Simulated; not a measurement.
## H started at a second open point in α-quartz SiO2, 73 atoms, charge +1

All numbers come from an electronic-structure code (PAW, plane waves, no spin–orbit coupling) at the single k point (¼, ¼, ¼) without its symmetry partners. The atoms were relaxed with PBEsol in a fixed cell; other functionals are single points on those atoms unless said otherwise. The valence top and gap of the host come from its small cell on a dense mesh, with the band extrema sought between the mesh points, lined up by the mean potential, PBEsol gap 5.72 eV, HSE06 gap 7.67 eV. The charge correction uses an assumed dielectric constant of 4.5.

Relaxed structure:

```
Si O H
1.0
     9.90164    0.00000    0.00000
    -4.95082    8.57507    0.00000
     0.00000    0.00000   10.88588
Si O H
24 48 1
Direct
  0.22398 0.99910 0.17119
  0.23722 0.99838 0.67050
  0.23419 0.50606 0.16081
  0.24807 0.50609 0.67365
  0.75077 0.01464 0.17048
  0.73451 0.99754 0.66708
  0.74033 0.50183 0.16155
  0.71734 0.49207 0.66522
  0.00531 0.25013 0.33741
  0.00524 0.23267 0.82869
  0.99486 0.72982 0.33811
  0.99323 0.73991 0.82939
  0.50522 0.23175 0.32484
  0.49618 0.22909 0.84069
  0.50321 0.74815 0.32506
  0.50092 0.74909 0.84198
  0.26195 0.26345 0.00517
  0.28037 0.26622 0.49956
  0.25121 0.76560 0.99574
  0.26773 0.76468 0.49744
  0.77682 0.27534 0.99432
  0.76266 0.26442 0.49815
  0.76844 0.77213 0.00615
  0.75013 0.75257 0.49778
  0.19999 0.13843 0.11740
  0.22079 0.13847 0.60643
  0.19434 0.63041 0.09907
  0.21452 0.62326 0.59691
  0.73338 0.15245 0.10629
  0.71113 0.13121 0.60250
  0.70784 0.63621 0.10956
  0.65789 0.60290 0.59518
  0.36498 0.06975 0.27160
  0.36463 0.06652 0.78004
  0.36855 0.58833 0.26468
  0.36992 0.58187 0.78380
  0.87551 0.08224 0.28353
  0.86856 0.07117 0.77195
  0.86920 0.57042 0.27082
  0.85426 0.58602 0.76357
  0.43724 0.29802 0.43249
  0.42327 0.28512 0.94905
  0.43166 0.80201 0.43665
  0.42056 0.80623 0.94249
  0.93100 0.31094 0.44083
  0.93520 0.30782 0.92404
  0.91212 0.76750 0.45245
  0.92566 0.79572 0.94126
  0.14397 0.23673 0.40707
  0.13232 0.20156 0.89614
  0.13354 0.70630 0.39356
  0.12600 0.70512 0.88294
  0.63410 0.20015 0.38870
  0.63541 0.20608 0.89468
  0.63192 0.71075 0.38355
  0.63360 0.72186 0.90273
  0.07651 0.37265 0.22555
  0.09025 0.35316 0.71310
  0.06537 0.87329 0.24067
  0.06836 0.87475 0.72506
  0.57894 0.36101 0.21726
  0.56106 0.36043 0.73204
  0.58184 0.88518 0.22372
  0.57044 0.87208 0.72933
  0.29290 0.43015 0.05644
  0.34611 0.44376 0.57471
  0.26766 0.92119 0.05842
  0.29246 0.91984 0.56617
  0.80309 0.43863 0.05000
  0.77797 0.42012 0.56031
  0.80970 0.93650 0.06862
  0.78595 0.91143 0.56579
  0.46711 0.50656 0.58280
```

Chemical potentials μ are those of reference phases of the elements at zero temperature by the same functional (the usual solids, diamond for C, grey Sn, and the molecules H2, N2, O2, F2, Cl2, Br2 and S8).

| functional | E(defect) − E(host) − Σ nμ + q·E_VBM (eV) | monopole (eV) | alignment (eV) | formation energy at E_F = VBM (eV) | moment (μB) | wall time, shared host |
| --- | --- | --- | --- | --- | --- | --- |
| PBEsol | -2.32 | 0.47 | -0.04 | -1.89 | 0 (no spin) | 66 s on NVIDIA H100 (relaxation) |

Task: Estimate the formation energy and moment that HSE06 gives on these atoms.

Result: -2.84 eV at E_F = VBM (-3.28 eV before the monopole term 0.47 eV and the alignment -0.03 eV), moment 0 (no spin).

HSE06 one-electron levels near the gap (the ten most localised at most), from the host's valence top, not corrected for the charge's images:

| level (eV) | spin | filling | atoms sharing it | element of the atom with most weight |
| --- | --- | --- | --- | --- |
| -0.26 | both | 2.00 | 27.2 | spread |
| -0.25 | both | 2.00 | 28.6 | spread |
| -0.22 | both | 2.00 | 31.8 | spread |
| -0.18 | both | 2.00 | 34.2 | spread |
| -0.16 | both | 2.00 | 31.0 | spread |
| -0.07 | both | 2.00 | 33.3 | spread |
| 0.02 | both | 2.00 | 28.3 | spread |
| 0.04 | both | 2.00 | 30.7 | spread |
| 0.06 | both | 2.00 | 26.2 | spread |
| 0.07 | both | 2.00 | 28.1 | spread |

All elements are taken at their own reference at once; growth conditions shift these energies, within the limits that competing phases set.

One k point and a cell of this size can leave errors of several tenths of an eV in such numbers.
